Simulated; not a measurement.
Mg2Ge: reading a single point

```yaml
crystal:
  lattice:
    - [0.00000, 3.26142, 3.26142]
    - [3.26142, 0.00000, 3.26142]
    - [3.26142, 3.26142, 0.00000]
  atoms:
    - { symbol: Ge, position: [0.00000, 0.00000, 0.00000] }
    - { symbol: Mg, position: [0.25000, 0.25000, 0.25000] }
    - { symbol: Mg, position: [0.75000, 0.75000, 0.75000] }
```

The numbers come from plane-wave PAW DFT: r2SCAN, spin-orbit coupling, 500 eV, 7×7×7 Γ-centred k points, fermi-dirac occupations (width 0.0148 eV). Nothing was relaxed.

The state carries no moments; the state need not be the lowest.

**Stress.** The pressure is -3.5 GPa (compression positive), so with the atoms held at these fractions the cell would first shrink.
**Charges.** Bader charges in e: Mg +1.54, Ge -3.08. In the mean Mg gives up most and Ge takes most.
**Formation energy.** -0.34 eV an atom against the elements' usual phases (free molecules for gases, crystals otherwise, with no correction for O₂ or N₂), so it is bound against them; other compounds may still compete. Relaxing would lower it.
**Electronic structure.** The gap is 0.43 eV, indirect (the least direct gap found is 1.18 eV). A semilocal functional usually gives too small a gap.

Origin: a known structure type with other elements, at an estimated volume, so it need not be a known compound.

Time and hardware: the run behind this (3 atoms in its input) took 46 s on 2 threads (processor not recorded). The program was a development build.
